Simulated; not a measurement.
Equation of state of antimony, hcp

The calculation used DFT, BLYP, plane waves (420 eV) with PAW, scalar-relativistic. (PAW data from PBE, frozen cores regenerated.)

The cell is scaled uniformly from the relaxed one, with fractional coordinates and shape fixed. Energies are extrapolated to zero smearing, pressures are those at the given smearing. Magnetic state: spin not included.

```json
{"V (Å³/atom)": "26.640", "E − E₀ (meV/atom)": "74.7", "P (GPa)": "7.70"}
{"V (Å³/atom)": "27.851", "E − E₀ (meV/atom)": "29.5", "P (GPa)": "4.48"}
{"V (Å³/atom)": "29.062", "E − E₀ (meV/atom)": "6.1", "P (GPa)": "1.93"}
{"V (Å³/atom)": "30.273", "E − E₀ (meV/atom)": "0.1", "P (GPa)": "-0.08"}
{"V (Å³/atom)": "31.484", "E − E₀ (meV/atom)": "7.6", "P (GPa)": "-1.68"}
{"V (Å³/atom)": "32.695", "E − E₀ (meV/atom)": "25.9", "P (GPa)": "-2.95"}
{"V (Å³/atom)": "33.906", "E − E₀ (meV/atom)": "52.7", "P (GPa)": "-3.96"}
```

Fit a third-order Birch-Murnaghan equation.

V₀ = 30.16 Å³/atom, B₀ = 46 GPa, B₀′ = 4.9.

Timing: 7 timed runs behind this (BLYP equation of state; inputs of 2 atoms) took 2.1 to 2.8 s of wall time each (median 2.3 s), on 2 threads of Arm Neoverse V1. The hosts were shared, so the times are rough. The program was a development build.
